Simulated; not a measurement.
## ZrO2 under strain: Zr-91 nuclear quadrupole resonance

Cell: a structure deposited in the COD, relaxed with PBE at fixed cell and then changed (z stretched by 3 %, ions relaxed).

```
Zr O
1.0
     0.00000    2.54500    2.62135
     2.54500    0.00000    2.62135
     2.54500    2.54500    0.00000
Zr O
1 2
Direct
  0.00000 0.00000 0.00000
  0.25000 0.25000 0.25000
  0.75000 0.75000 0.75000
```

Atom numbers follow the list; atoms alike are taken as one site, whose name carries the number of the first.

Method: Kohn–Sham DFT, PBE, plane waves and PAW, scalar-relativistic, 420 eV cutoff, Γ-centred 10×10×10 k-points, Fermi–Dirac smearing 0.02 eV.

Zr-91: I = 5/2, Q = -176.0 mb (year-2017 value). Static lattice, zero field.

Task: Predict the zero-field Zr-91 lines of each site.

Result: For I = 5/2 and η = 0 the lines are 3|C_Q|/20 and twice that; η pulls their ratio below 2.

```
site  atoms  V_zz (10²¹ V/m²)  C_Q (MHz)     η  line frequencies (MHz)
  Zr      1             -1.49       6.32  0.00             0.948, 1.90
```

An axis of threefold or higher order runs through Zr, so V_zz lies along it and η is zero.

Without spin–orbit coupling (the program notes it for Zr) the gradients can shift by some per cent, and by up to a factor of two, as the program warns.

Cost: the run behind this (3 atoms in its input) took 4.1 s on one thread of Intel Xeon Platinum 8488C (Sapphire Rapids), with a peak memory of 0.47 GiB. The command was `dft run input.yaml --threads 1 --pin off --max-ram 3072MiB --backend cpu --events-out ev --progress --plain --runs-dir out`. The host was shared, so the time is rough. The program was a development build.
